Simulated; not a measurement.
**Be started on a Na site next to Na started in the widest void in rocksalt NaH, 65 atoms, charge +2**

Method: DFT, PBEsol, PAW, plane waves.

Command:

```sh
dft run in.yaml --threads 7 --pin off --max-ram 13300MiB --runs-dir r --events-out ev --progress --plain
```

The input less its lattice and atoms:

```yaml
crystal:
  symmetry: { detect: false }
kpoints:
  mp_grid: { grid: [1, 1, 1], shift: [0.25, 0.25, 0.25] }
hamiltonian:
  xc: pbesol
total_charge: 2
scf:
  occupations: { method: fermi_dirac, width: 0.01 }
relax:
  f_tol: 0.03
  max_steps: 80
  escape_saddle: false
  adjacent_minimum: "off"
output:
  forces: true
  eigenvalues: true
  populations: true
  charged_corrections: { epsilon: 9 }
```

Start:

```
H Na Be
1.0
     9.58553    0.00000    0.00000
     0.00000    9.58553    0.00000
     0.00000    0.00000    9.58553
H Na Be
32 32 1
Direct
  0.25316 0.99928 0.00028
  0.24703 0.99620 0.49582
  0.25191 0.49533 0.00121
  0.25020 0.49714 0.49990
  0.75254 0.00417 0.00106
  0.75150 0.99875 0.49868
  0.74860 0.50449 0.00028
  0.74969 0.50117 0.49842
  0.00081 0.25171 0.00171
  0.99889 0.25338 0.50026
  0.00022 0.74869 0.99949
  0.00122 0.75280 0.50171
  0.50421 0.25019 0.99708
  0.50350 0.24841 0.50225
  0.49760 0.75289 0.99637
  0.50261 0.74794 0.49933
  0.00128 0.99864 0.24973
  0.00263 0.99691 0.75149
  0.99979 0.49960 0.24946
  0.99704 0.49903 0.75106
  0.50105 0.00256 0.24914
  0.49831 0.99862 0.74965
  0.49714 0.50533 0.25142
  0.49876 0.49698 0.75263
  0.25033 0.25116 0.24766
  0.25082 0.24682 0.74684
  0.25227 0.75209 0.24982
  0.24594 0.75196 0.74852
  0.75202 0.25168 0.24834
  0.74840 0.25151 0.74811
  0.75021 0.74913 0.25388
  0.74976 0.75145 0.75370
  0.99727 0.99779 0.00125
  0.00378 0.99810 0.50108
  0.00399 0.49973 0.99706
  0.00073 0.49920 0.50243
  0.49959 0.00126 0.00316
  0.50104 0.00222 0.50402
  0.49895 0.50122 0.99685
  0.24921 0.24803 0.99488
  0.24956 0.24798 0.49968
  0.24631 0.74944 0.00086
  0.24901 0.74810 0.49775
  0.74658 0.25440 0.99983
  0.74974 0.25099 0.50097
  0.75271 0.74738 0.00054
  0.75041 0.74829 0.49784
  0.24858 0.99859 0.24980
  0.24668 0.99965 0.75324
  0.25068 0.49818 0.24776
  0.25179 0.49825 0.75005
  0.74883 0.99862 0.25401
  0.74851 0.00318 0.75170
  0.74962 0.49984 0.25216
  0.75030 0.49924 0.75266
  0.99840 0.25172 0.25023
  0.99925 0.25188 0.74871
  0.99843 0.74780 0.25096
  0.99818 0.75389 0.74863
  0.50138 0.25101 0.24567
  0.50083 0.25152 0.75230
  0.50078 0.74805 0.25022
  0.50087 0.75218 0.74831
  0.37730 0.37276 0.37393
  0.49787 0.50088 0.49895
```

Steps:

```
 step  energy less the first (eV)  largest force component (eV/Å)
start                       0.000                           2.282
    1                      -2.473                           1.629
    2                      -3.932                           1.167
    3                      -4.994                           0.898
    4                      -5.608                           0.586
    5                      -5.937                           0.485
    6                      -6.128                           0.448
    7                      -6.334                           0.259
    8                      -6.592                           0.391
    9                      -6.985                           0.604
   10                      -7.344                           0.469
   11                      -7.507                           0.278
   12                      -7.587                           0.019
   13                      -7.587                           0.019
   14                      -7.590                           0.014
   15                      -7.590                           0.021
```

A structure on the way, about -3.93 eV from the start:

```
H Na Be
1.0
     9.58553    0.00000    0.00000
     0.00000    9.58553    0.00000
     0.00000    0.00000    9.58553
H Na Be
32 32 1
Direct
  0.25290 0.00085 0.00141
  0.25179 0.99942 0.49615
  0.25483 0.49561 0.00180
  0.27436 0.49931 0.50094
  0.75015 0.00329 0.00158
  0.74786 0.99991 0.49933
  0.74565 0.50239 0.00119
  0.71590 0.50053 0.49899
  0.00162 0.25254 0.00151
  0.00118 0.25548 0.49904
  0.00076 0.74760 0.00055
  0.00124 0.74780 0.50042
  0.50132 0.25399 0.99963
  0.50272 0.27042 0.50182
  0.49795 0.74859 0.99859
  0.50071 0.71187 0.49964
  0.00171 0.00004 0.25120
  0.00177 0.99945 0.74991
  0.00191 0.49893 0.25330
  0.99912 0.49889 0.74750
  0.49964 0.00355 0.25331
  0.49847 0.00019 0.74648
  0.49949 0.50442 0.27464
  0.49864 0.49851 0.71900
  0.25321 0.25334 0.25095
  0.25299 0.25068 0.74471
  0.25411 0.74720 0.25242
  0.24962 0.74790 0.74627
  0.74761 0.25440 0.25188
  0.74660 0.25341 0.74636
  0.74739 0.74672 0.25462
  0.74748 0.74880 0.74979
  0.99767 0.99892 0.00103
  0.00096 0.99784 0.50079
  0.00122 0.50002 0.99743
  0.99800 0.50087 0.50263
  0.50051 0.99909 0.00069
  0.50130 0.99935 0.50317
  0.50031 0.50289 0.99507
  0.24779 0.24650 0.99416
  0.23671 0.23483 0.51180
  0.24718 0.75162 0.99932
  0.24704 0.75226 0.49951
  0.75072 0.25188 0.99929
  0.75306 0.24836 0.50118
  0.75226 0.75002 0.00011
  0.75286 0.75142 0.50005
  0.24772 0.99617 0.24790
  0.24740 0.99819 0.75346
  0.23743 0.51055 0.23582
  0.24857 0.50020 0.75296
  0.75140 0.99878 0.25145
  0.75025 0.00160 0.75245
  0.75331 0.50092 0.24873
  0.75202 0.50064 0.75363
  0.99603 0.24920 0.24811
  0.99834 0.24962 0.75106
  0.99843 0.75017 0.24982
  0.99838 0.75312 0.75019
  0.51373 0.23726 0.23346
  0.50121 0.24820 0.75398
  0.50115 0.75291 0.24722
  0.50048 0.75381 0.75188
  0.37446 0.36990 0.37189
  0.51799 0.52427 0.51756
```

End:

```
H Na Be
1.0
     9.58553    0.00000    0.00000
     0.00000    9.58553    0.00000
     0.00000    0.00000    9.58553
H Na Be
32 32 1
Direct
  0.24757 0.99478 0.99468
  0.25104 0.99136 0.49860
  0.25098 0.49870 0.99121
  0.24399 0.49690 0.49673
  0.74370 0.99099 0.99092
  0.74532 0.99857 0.49677
  0.74526 0.49673 0.99847
  0.70968 0.53360 0.53348
  0.99467 0.24751 0.99465
  0.99121 0.25090 0.49858
  0.99095 0.74363 0.99093
  0.99846 0.74522 0.49670
  0.49859 0.25091 0.99121
  0.49680 0.24395 0.49683
  0.49677 0.74527 0.99844
  0.53352 0.70967 0.53345
  0.99469 0.99479 0.24747
  0.99093 0.99104 0.74357
  0.99125 0.49870 0.25091
  0.99849 0.49680 0.74522
  0.49860 0.99134 0.25094
  0.49673 0.99859 0.74516
  0.49678 0.49682 0.24390
  0.53357 0.53362 0.70962
  0.24702 0.24691 0.24697
  0.25101 0.25090 0.74354
  0.25100 0.74359 0.25091
  0.24367 0.74534 0.74531
  0.74365 0.25093 0.25090
  0.74539 0.24360 0.74522
  0.74538 0.74541 0.24357
  0.70968 0.70967 0.70958
  0.99564 0.99585 0.99567
  0.00081 0.00082 0.49541
  0.00078 0.49542 0.00081
  0.00381 0.49717 0.49699
  0.49539 0.00085 0.00080
  0.49700 0.00401 0.49701
  0.49695 0.49718 0.00381
  0.24636 0.24633 0.99553
  0.24191 0.24174 0.49553
  0.24169 0.74672 0.00108
  0.23839 0.74535 0.49665
  0.74690 0.24146 0.00106
  0.74535 0.23830 0.49664
  0.74532 0.74523 0.00354
  0.77218 0.77204 0.47064
  0.24646 0.99566 0.24634
  0.24159 0.00120 0.74668
  0.24185 0.49564 0.24176
  0.23846 0.49675 0.74528
  0.74683 0.00122 0.24149
  0.74534 0.00373 0.74521
  0.74547 0.49677 0.23836
  0.77217 0.47077 0.77203
  0.99550 0.24634 0.24623
  0.00108 0.24150 0.74674
  0.00106 0.74673 0.24156
  0.00357 0.74527 0.74513
  0.49550 0.24172 0.24183
  0.49664 0.23832 0.74521
  0.49661 0.74533 0.23830
  0.47065 0.77207 0.77205
  0.47132 0.47149 0.47129
  0.62169 0.62164 0.62166
```

Self-consistency was reached.

Time: 2.9 min of wall time on 7 threads of a Neoverse-V2 processor, on a host shared with other runs; peak host memory 1.5 GiB.

**Question.** How much energy did the relaxation gain, and which atom moved most?

**Answer.** 7.59 eV in 15 steps, from a start with small random displacements (neighbours that lie too close to an added atom are first pushed off); atom 65 (Be) moved 2.03 Å, the median atom 0.09 Å (drift of the whole cell removed).

The one k point has no symmetry partners, which can distort the end along one axis.
